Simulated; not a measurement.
LaScN₂ as one 4-atom ordering (P3m1) on the wurtzite lattice, relaxed with r2SCAN: 7 runs in a PAW code, each a construction of maximally localised Wannier functions. Space group P3m1 (No. 156), trigonal; conventional cell a = 3.820 Å, c = 5.720 Å, 18.07 Å³ an atom. Sc has 4 N at 2.04–2.24 Å; La has 4 N at 2.32–2.57 Å; N has 1 Sc at 2.04 Å and 3 La at 2.32 Å; N has 3 Sc at 2.24 Å and 1 La at 2.57 Å. Simulation only: spin-unpolarised, and no claim that this is the phase found in nature.

```xyz
4
Lattice="3.8199 0.0000 0.0000 -1.9099 3.3081 0.0000 0.0000 0.0000 5.7196" Properties=species:S:1:pos:R:3 pbc="T T T"
Sc    0.0000    2.2054   -0.0223
La    1.9099    1.1027    2.7253
N     0.0000    2.2054    2.0148
N     1.9099    1.1027    5.2913
```

Windows count from the top of the filled bands; a dash means that no such window was set (without an outer window there is no disentanglement).

```json
{"functional": "PBE", "SCF mesh": "6×6×4", "trial orbitals": "N s, N p", "functions": "8", "mesh": "6×6×4", "window (eV)": "–", "frozen (eV)": "–", "Ω total (Å²)": "15.59", "Ω invariant (Å²)": "14.08", "largest spread (Å²)": "2.33", "least projectability": "0.69", "interpolation miss of the model's filled bands (eV, to the nearest computed level)": "0.009"}
{"functional": "PBE", "SCF mesh": "6×6×4", "trial orbitals": "N s, N p", "functions": "8", "mesh": "6×6×2", "window (eV)": "–", "frozen (eV)": "–", "Ω total (Å²)": "14.87", "Ω invariant (Å²)": "13.44", "largest spread (Å²)": "2.29", "least projectability": "0.69", "interpolation miss of the model's filled bands (eV, to the nearest computed level)": "0.053"}
{"functional": "PBE", "SCF mesh": "6×6×4", "trial orbitals": "N s, N p", "functions": "8", "mesh": "12×12×4", "window (eV)": "–", "frozen (eV)": "–", "Ω total (Å²)": "16.12", "Ω invariant (Å²)": "14.60", "largest spread (Å²)": "2.45", "least projectability": "0.69", "interpolation miss of the model's filled bands (eV, to the nearest computed level)": "0.004"}
{"functional": "PBE", "SCF mesh": "6×6×4", "trial orbitals": "N p", "functions": "6", "mesh": "6×6×4", "window (eV)": "–", "frozen (eV)": "–", "Ω total (Å²)": "13.16", "Ω invariant (Å²)": "12.87", "largest spread (Å²)": "2.37", "least projectability": "0.69", "interpolation miss of the model's filled bands (eV, to the nearest computed level)": "0.008"}
{"functional": "r2SCAN", "SCF mesh": "6×6×4", "trial orbitals": "N s, N p", "functions": "8", "mesh": "6×6×4", "window (eV)": "–", "frozen (eV)": "–", "Ω total (Å²)": "15.51", "Ω invariant (Å²)": "14.01", "largest spread (Å²)": "2.35", "least projectability": "0.70", "interpolation miss of the model's filled bands (eV, to the nearest computed level)": "0.008"}
{"functional": "HSE06", "SCF mesh": "6×6×4", "trial orbitals": "N s, N p", "functions": "8", "mesh": "6×6×4", "window (eV)": "–", "frozen (eV)": "–", "Ω total (Å²)": "15.30", "Ω invariant (Å²)": "13.80", "largest spread (Å²)": "2.32", "least projectability": "0.72", "interpolation miss of the model's filled bands (eV, to the nearest computed level)": "–"}
{"functional": "HSE06", "SCF mesh": "6×6×4", "trial orbitals": "N p", "functions": "6", "mesh": "6×6×4", "window (eV)": "–", "frozen (eV)": "–", "Ω total (Å²)": "12.45", "Ω invariant (Å²)": "12.23", "largest spread (Å²)": "2.25", "least projectability": "0.72", "interpolation miss of the model's filled bands (eV, to the nearest computed level)": "–"}
```

For N s, N p with PBE the spread goes 14.87 Å² (6×6×2), 15.59 Å² (6×6×4), 16.12 Å² (12×12×4): finite differences on a coarse mesh understate it.

The runs are scalar-relativistic, without spin-orbit coupling.

Time and hardware: 7 timed runs behind this (inputs of 4 atoms) needed 5.7 s to 7.7 min of wall time each (median 11 s), on 4 threads of Arm Neoverse N1. Launch command: `dft run input.yaml --threads 4 --pin off --max-ram 3686MiB --backend cpu --events-out ev --progress --plain --runs-dir out`. The hosts were shared, so the times are rough. The program was a development build.
